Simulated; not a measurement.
The calculation used DFT PBE, scalar-relativistic, plane waves, PAW. All cells share a 420 eV cutoff and Γ-centred k meshes spaced at most about 0.3 Å⁻¹ (about 0.25 or finer for metals, 2π included). Spin is collinear.

Each guess is relaxed in cell and atoms at zero pressure, on a coarse mesh first where it starts far from rest and then on a converged one. The steps can't lower the symmetry of the start, but it can rise. Energies are static (0 K, no zero-point motion).

Two unrelaxed guesses for Sc4Te:

A.

```cif
data_structure
_symmetry_space_group_name_H-M 'Pm-3m'
_symmetry_Int_Tables_number 221
_cell_length_a 4.8020
_cell_length_b 4.8020
_cell_length_c 4.8020
_cell_angle_alpha 90.000
_cell_angle_beta 90.000
_cell_angle_gamma 90.000
_cell_volume 110.73
loop_
_atom_site_label
_atom_site_type_symbol
_atom_site_symmetry_multiplicity
_atom_site_Wyckoff_symbol
_atom_site_fract_x
_atom_site_fract_y
_atom_site_fract_z
_atom_site_occupancy
Sc1 Sc 1 a 0.00000 0.00000 0.00000 1
Sc2 Sc 3 c 0.50000 0.50000 0.00000 1
Te1 Te 1 b 0.50000 0.50000 0.50000 1
```

B.

```cif
data_structure
_symmetry_space_group_name_H-M 'P6/mmm'
_symmetry_Int_Tables_number 191
_cell_length_a 5.0401
_cell_length_b 5.0401
_cell_length_c 5.4737
_cell_angle_alpha 90.000
_cell_angle_beta 90.000
_cell_angle_gamma 120.000
_cell_volume 120.42
loop_
_atom_site_label
_atom_site_type_symbol
_atom_site_symmetry_multiplicity
_atom_site_Wyckoff_symbol
_atom_site_fract_x
_atom_site_fract_y
_atom_site_fract_z
_atom_site_occupancy
Sc1 Sc 1 b 0.00000 0.00000 0.50000 1
Sc2 Sc 3 f 0.50000 0.00000 0.00000 1
Te1 Te 1 a 0.00000 0.00000 0.00000 1
```

Problem. Where do they end, and which end is lower?

Solution. A ends lower, by 0.31 eV/atom. A: Pm-3m at 22.1 Å³/atom → Pm-3m at 30.1 Å³/atom; B: P6/mmm at 24.1 Å³/atom → P6/mmm at 33.6 Å³/atom. Counting Sc atoms around Te (those within 1.25 times the shortest such distance or 1.15 times the sum of covalent radii; a plus sign parts nearer from farther groups), the end of A has Te 6 and the end of B has Te 2+6. End of A. Conventional cell: a = 5.321 Å. Around Sc on a site of symmetry 4/mmm lie 2 Te at 2.66 Å and 12 Sc at 3.76 Å; Sc on a site of symmetry m-3m is surrounded by 12 Sc at 3.76 Å; around Te lie 6 Sc at 2.66 Å. End of B. Conventional cell: a = 6.030 Å, c = 5.329 Å. Sc on a site of symmetry 6/mmm has 2 Te at 2.66 Å; Sc on a site of symmetry mmm is surrounded by 4 Sc at 3.02 Å and 2 Te at 3.02 Å; Te has 2 Sc at 2.66 Å and 6 Sc at 3.02 Å.

Ends held by symmetry can be saddle points. Even the lowest of the cells shown lies +0.12 eV/atom against the elements. These runs have no spin–orbit coupling, which can matter for Te. The magnetic state reached may not be the lowest. Some candidate types were left out of the draw beforehand, so a known form may be missing.
